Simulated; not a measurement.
Method: DFT PBE, scalar-relativistic, plane waves, PAW. Settings: cutoff 420 eV, Γ-centred meshes spaced at most about 0.3 Å⁻¹, and about 0.25 Å⁻¹ or finer for metals (2π included), Gaussian smearing. No spin polarisation.

Temperature and zero-point effects are left out.

Question: Which of these relaxed structures of Ti2BN3 is the lowest in energy?
1.

```cif
data_structure
_symmetry_space_group_name_H-M 'P6/mmm'
_symmetry_Int_Tables_number 191
_cell_length_a 5.2723
_cell_length_b 5.2723
_cell_length_c 2.7192
_cell_angle_alpha 90.000
_cell_angle_beta 90.000
_cell_angle_gamma 120.000
_cell_volume 65.46
loop_
_atom_site_label
_atom_site_type_symbol
_atom_site_symmetry_multiplicity
_atom_site_Wyckoff_symbol
_atom_site_fract_x
_atom_site_fract_y
_atom_site_fract_z
_atom_site_occupancy
Ti1 Ti 2 c 0.33333 0.66667 0.00000 1
B1 B 1 a 0.00000 0.00000 0.00000 1
N1 N 3 g 0.50000 0.00000 0.50000 1
```

2.

```cif
data_structure
_symmetry_space_group_name_H-M 'P-3m1'
_symmetry_Int_Tables_number 164
_cell_length_a 2.8418
_cell_length_b 2.8418
_cell_length_c 7.1326
_cell_angle_alpha 90.000
_cell_angle_beta 90.000
_cell_angle_gamma 120.000
_cell_volume 49.88
loop_
_atom_site_label
_atom_site_type_symbol
_atom_site_symmetry_multiplicity
_atom_site_Wyckoff_symbol
_atom_site_fract_x
_atom_site_fract_y
_atom_site_fract_z
_atom_site_occupancy
Ti1 Ti 2 d 0.33333 0.66667 0.67015 1
B1 B 1 a 0.00000 0.00000 0.00000 1
N1 N 1 b 0.00000 0.00000 0.50000 1
N2 N 2 d 0.33333 0.66667 0.13470 1
```

3.

```cif
data_structure
_symmetry_space_group_name_H-M 'P-62m'
_symmetry_Int_Tables_number 189
_cell_length_a 5.2844
_cell_length_b 5.2844
_cell_length_c 3.3567
_cell_angle_alpha 90.000
_cell_angle_beta 90.000
_cell_angle_gamma 120.000
_cell_volume 81.18
loop_
_atom_site_label
_atom_site_type_symbol
_atom_site_symmetry_multiplicity
_atom_site_Wyckoff_symbol
_atom_site_fract_x
_atom_site_fract_y
_atom_site_fract_z
_atom_site_occupancy
Ti1 Ti 2 d 0.33333 0.66667 0.50000 1
B1 B 1 b 0.00000 0.00000 0.50000 1
N1 N 3 g 0.72101 0.00000 0.50000 1
```

4.

```cif
data_structure
_symmetry_space_group_name_H-M 'P4/mmm'
_symmetry_Int_Tables_number 123
_cell_length_a 2.8029
_cell_length_b 2.8029
_cell_length_c 7.2337
_cell_angle_alpha 90.000
_cell_angle_beta 90.000
_cell_angle_gamma 90.000
_cell_volume 56.83
loop_
_atom_site_label
_atom_site_type_symbol
_atom_site_symmetry_multiplicity
_atom_site_Wyckoff_symbol
_atom_site_fract_x
_atom_site_fract_y
_atom_site_fract_z
_atom_site_occupancy
Ti1 Ti 2 h 0.50000 0.50000 0.80438 1
B1 B 1 d 0.50000 0.50000 0.50000 1
N1 N 1 a 0.00000 0.00000 0.00000 1
N2 N 2 g 0.00000 0.00000 0.71601 1
```

Answer: 3. The next of these, cell 2, lies 36 meV/atom higher. Forms: cell 3 P-62m; cell 2 P-3m1; cell 1 P6/mmm; cell 4 P4/mmm. All come from invented guesses.

Cells relaxed within their symmetry can be saddle points. Some structure types and database cells were kept out of the candidates from the start, so a known form may be missing.
